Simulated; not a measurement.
GeH (chair-type functionalised monolayer): the band gap by level of theory

All numbers come from a PAW code. The cell comes from a prototype generator: it can be a known phase or a hypothetical one. No magnetic order is allowed.

A free-standing chair-type functionalised monolayer of GeH, relaxed with r2SCAN. The sheet's in-plane cell has a = 4.012 Å, b = 4.012 Å (γ = 120.0°), and its outermost atoms lie 3.80 Å apart along the normal. Ge has 1 H at 1.53 Å and 3 Ge at 2.43 Å; H has 1 Ge at 1.53 Å.

```cif
data_structure
_symmetry_space_group_name_H-M 'P 1'
_symmetry_Int_Tables_number 1
_cell_length_a 4.0118
_cell_length_b 4.0118
_cell_length_c 31.3716
_cell_angle_alpha 90.000
_cell_angle_beta 90.000
_cell_angle_gamma 120.000
_cell_volume 437.27
loop_
_atom_site_label
_atom_site_type_symbol
_atom_site_fract_x
_atom_site_fract_y
_atom_site_fract_z
_atom_site_occupancy
Ge1 Ge 0.33333 0.66667 0.33046 1
Ge2 Ge 0.66667 0.33333 0.30706 1
H1 H 0.33333 0.66667 0.37938 1
H2 H 0.66667 0.33333 0.25814 1
```
The sheet repeats along a and b alone.

Relaxed lattice by functional, symmetry kept:
```json
{"functional": "PBE", "k mesh": "12×12×1", "a (Å)": "4.069", "thickness (Å)": "3.84"}
{"functional": "r2SCAN", "k mesh": "6×6×1", "a (Å)": "4.012", "thickness (Å)": "3.80"}
{"functional": "PBEsol", "k mesh": "6×6×1", "a (Å)": "4.011", "thickness (Å)": "3.83"}
{"functional": "LDA", "k mesh": "6×6×1", "a (Å)": "3.967", "thickness (Å)": "3.81"}
{"functional": "HSE06", "k mesh": "6×6×1", "a (Å)": "4.026", "thickness (Å)": "3.81"}
```

Gaps on the r2SCAN cell, each the least over its mesh and the special points:
```json
{"level": "LDA", "k mesh": "12×12×1", "gap (eV)": "1.08", "kind": "direct", "edges": "Γ", "least direct gap (eV)": "1.08"}
{"level": "PBE", "k mesh": "12×12×1", "gap (eV)": "1.22", "kind": "direct", "edges": "Γ", "least direct gap (eV)": "1.22"}
{"level": "PBE+SOC", "k mesh": "12×12×1", "gap (eV)": "1.13", "kind": "direct", "edges": "Γ", "least direct gap (eV)": "1.13"}
{"level": "r2SCAN", "k mesh": "12×12×1", "gap (eV)": "1.55", "kind": "direct", "edges": "Γ", "least direct gap (eV)": "1.55"}
{"level": "HSE06", "k mesh": "6×6×1", "gap (eV)": "1.97", "kind": "direct", "edges": "Γ", "least direct gap (eV)": "1.97"}
{"level": "HSE06+SOC", "k mesh": "6×6×1", "gap (eV)": "1.87", "kind": "direct", "edges": "Γ", "least direct gap (eV)": "1.87"}
{"level": "PBE0", "k mesh": "6×6×1", "gap (eV)": "2.60", "kind": "direct", "edges": "Γ", "least direct gap (eV)": "2.60"}
{"level": "r2SCAN0", "k mesh": "6×6×1", "gap (eV)": "2.75", "kind": "direct", "edges": "Γ", "least direct gap (eV)": "2.75"}
```
PBE, PBE+SOC: smearing of 0.02 eV; the others have fixed occupations.
Wave cutoffs: 420 eV, 500 eV (r2SCAN, r2SCAN0). Set aside, since their points miss a band edge that the other levels read or their mesh is too coarse: Hartree-Fock.

With HSE06 the gap is 1.97 eV and direct, at Γ. Spin-orbit coupling changes the PBE gap by -0.10 eV, to 1.13 eV. Spin-orbit coupling changes the HSE06 gap by -0.10 eV, to 1.87 eV.

r2SCAN covers 43 % of the step from PBE to HSE06. Spin-orbit coupling moves the least or the direct gap by up to 0.10 eV, so it has to be included where a tenth of an eV counts. All these functionals give a gap of the same kind, direct.

Only the levels marked +SOC include spin-orbit coupling.

The meshes of the hybrids are coarse, so their gaps aren't converged to the digits shown.

Time and hardware: 13 timed runs behind this (inputs of 4 atoms) took 5.4 s to 2.7 min of wall time each (median 39 s), on 2 threads of AMD EPYC 7R13 (Zen 3), plus one NVIDIA H100 GPU for 10 of the runs. For example: LDA single point, 5.4 s on 2 threads; r2SCAN single point, 15 s on 2 threads; LDA relaxation, 35 s on one NVIDIA H100 GPU, with 2 threads; PBE relaxation, 43 s on one NVIDIA H100 GPU, with 2 threads; HSE06 single point, 67 s on one NVIDIA H100 GPU, with 2 threads; HSE06 relaxation, 2.7 min on one NVIDIA H100 GPU, with 2 threads. Each time covers all that its run computed. The hosts were shared with other jobs. The program was a development build.
